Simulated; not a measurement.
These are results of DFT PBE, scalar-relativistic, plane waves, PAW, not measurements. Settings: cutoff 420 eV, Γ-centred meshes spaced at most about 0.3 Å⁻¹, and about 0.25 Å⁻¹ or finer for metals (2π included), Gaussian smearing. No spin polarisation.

Each guess is relaxed in cell and atoms at zero pressure, on a coarse mesh first where it starts far from rest and then on a converged one. The steps can't lower the symmetry of the start, but it can rise. Energies are static (0 K, no zero-point motion).

Two unrelaxed guesses for Mg3SeO:

A.

```yaml
crystal:
  lattice:
    - [4.33084, 0.00000, 0.00000]
    - [0.00000, 4.33084, 0.00000]
    - [0.00000, 0.00000, 4.32449]
  atoms:
    - { symbol: Mg, position: [0.50000, 0.00000, 0.48536] }
    - { symbol: Mg, position: [0.50000, 0.50000, 0.98504] }
    - { symbol: Mg, position: [0.00000, 0.50000, 0.48536] }
    - { symbol: Se, position: [0.50000, 0.50000, 0.48507] }
    - { symbol: O, position: [0.00000, 0.00000, 0.99676] }
```

B.

```yaml
crystal:
  lattice:
    - [4.18623, 0.00000, 0.00000]
    - [0.00000, 4.18623, 0.00000]
    - [0.00000, 0.00000, 4.18623]
  atoms:
    - { symbol: Mg, position: [0.50000, 0.50000, 0.00000] }
    - { symbol: Mg, position: [0.00000, 0.50000, 0.50000] }
    - { symbol: Mg, position: [0.50000, 0.00000, 0.50000] }
    - { symbol: Se, position: [0.50000, 0.50000, 0.50000] }
    - { symbol: O, position: [0.00000, 0.00000, 0.00000] }
```

Question: Where do they end, and which end is lower?

Answer: A ends lower, by 1.36 eV/atom. A: P4mm at 16.2 Å³/atom → P4mm at 23.4 Å³/atom; B: Pm-3m at 14.7 Å³/atom → Pm-3m at 25.1 Å³/atom. Counting O or Se atoms around Mg (for each partner element, those within 1.25 times its shortest distance or 1.15 times the sum of covalent radii, where it is the nearest in units of that sum or under 1.3; a slash parts the counts of unlike sites), the end of A has Mg 1/4 and the end of B has Mg 2. End of A. Conventional cell: a = 4.108 Å, c = 6.936 Å. Mg on a site of symmetry 2mm has 2 O at 2.07 Å and 2 Se at 2.64 Å; Se has 5 Mg at 2.57–2.64 Å; O has 4 Mg at 2.07 Å; 1 more site not described. End of B. Conventional cell: a = 5.008 Å. Around Mg lie 2 Se at 2.50 Å, 4 O at 3.54 Å and 8 Mg at 3.54 Å; around Se lie 6 Mg at 2.50 Å; O has 12 Mg at 3.54 Å (long against the sum of covalent radii).

Ends held by symmetry can be saddle points. O stands nearly free of neighbours here, and without spin polarisation the energy of such atoms comes out too high.
